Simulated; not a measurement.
**YbTl3 (AuCu3 type): zero-pressure volume and bulk modulus with PBEsol + D3(BJ)**

The task here is to estimate one member of a computed series from the others.

Method: DFT PBEsol + D3(BJ), scalar-relativistic, plane waves, PAW.

## The system as given

Symmetry: Pm-3m, No. 221, cubic system. The conventional cell has a = 4.613 Å, b = 4.613 Å, c = 4.613 Å, α = 90.00°, β = 90.00°, γ = 90.00°. Around Yb (site symmetry m-3m) lie 12 Tl at 3.26 Å. Around Tl (site symmetry 4/mmm) lie 4 Yb at 3.26 Å and 8 Tl at 3.26 Å.

Structure file:

```cif
data_structure
_symmetry_space_group_name_H-M 'Pm-3m'
_symmetry_Int_Tables_number 221
_cell_length_a 4.6130
_cell_length_b 4.6130
_cell_length_c 4.6130
_cell_angle_alpha 90.000
_cell_angle_beta 90.000
_cell_angle_gamma 90.000
_cell_volume 98.16
loop_
_atom_site_label
_atom_site_type_symbol
_atom_site_symmetry_multiplicity
_atom_site_Wyckoff_symbol
_atom_site_fract_x
_atom_site_fract_y
_atom_site_fract_z
_atom_site_occupancy
Yb1 Yb 1 a 0.00000 0.00000 0.00000 1
Tl1 Tl 3 c 0.00000 0.50000 0.50000 1
```

At PBE, an earlier run found 7.27 GPa for this cell of 24.541 Å³/atom (6×6×6 mesh), metallic. The cell is compressed at this level.

Set-up of the first run:

input.yaml reads:

```yaml
crystal:
  lattice:
    - [4.6130004011, 0.0, 0.0]
    - [0.0, 4.6130004011, 0.0]
    - [0.0, 0.0, 4.6130004011]
  atoms:
    - { symbol: Yb, position: [0.0, 0.0, 0.0] }
    - { symbol: Tl, position: [0.0, 0.5, 0.5] }
    - { symbol: Tl, position: [0.5, 0.5, 0.0] }
    - { symbol: Tl, position: [0.5, 0.0, 0.5] }
basis:
  ecutwfc: 420
  ecutrho_ratio: 4
kpoints:
  mp_grid: { grid: [6, 6, 6] }
hamiltonian:
  xc: pbesol
  dispersion: d3bj
scf:
  occupations: { method: gaussian, width: 0.05 }
output:
  forces: true
  stress: true
  eigenvalues: true
```

Run with:

```sh
dft run input.yaml --threads 4 --pin off --max-ram 6144MiB --backend cpu --events-out ev --progress --plain --runs-dir out
```

Steps of the session up to this table: At the given cell; Stepping to 24.639 Å³/atom; Stepping to 24.588 Å³/atom; Volume × 0.98 of the new zero; Volume × 1.02 of the new zero; Volume × 0.96 of the new zero; Volume × 1.04 of the new zero.

One table of the session follows, with a row left open; its other results are not shown here.

| volume (Å³/atom) | energy (meV/atom) | pressure (GPa) |
| --- | --- | --- |
| 23.604 | 7.25 | 2.45 |
| 24.096 | 1.76 | 1.15 |
| 24.588 | 0.00 | 0.00 |
| 25.079 | ? | ? |
| 25.571 | 6.06 | -1.93 |

Estimate the missing values for volume (Å³/atom) = 25.079.

Worked estimate for «energy (meV/atom)». A straight line through the neighbours (24.588, 0.00) and (25.571, 6.06) gives 0.00 + (6.06 − 0.00) × (25.079 − 24.588) / (25.571 − 24.588) = 3.03; a parabola fitted to 3 rows on both sides gives 1.43.

The run gave: energy (meV/atom): 1.56; pressure (GPa): -1.02. In «energy (meV/atom)» the line misses by +1.47 and the parabola by -0.13.

volume (Å³/atom), energy (meV/atom) and a bar:
```
    23.60        7.3 ##############################
    24.10        1.8 #######
    24.59        0.0 
    25.08        1.6 ######
    25.57        6.1 #########################
```

Caveats from the session: Spin–orbit coupling is left out, though the cell holds Tl; in elements this heavy it can shift levels and gaps by tenths of an eV.

Cost: 8 of the runs behind this (inputs of 4 atoms) needed 1.2 to 1.5 s of wall time each (median 1.3 s), on 4 threads of Arm Neoverse V2. Of these: PBE single point, 1.4 s. The hosts were shared, and the program was a development build.
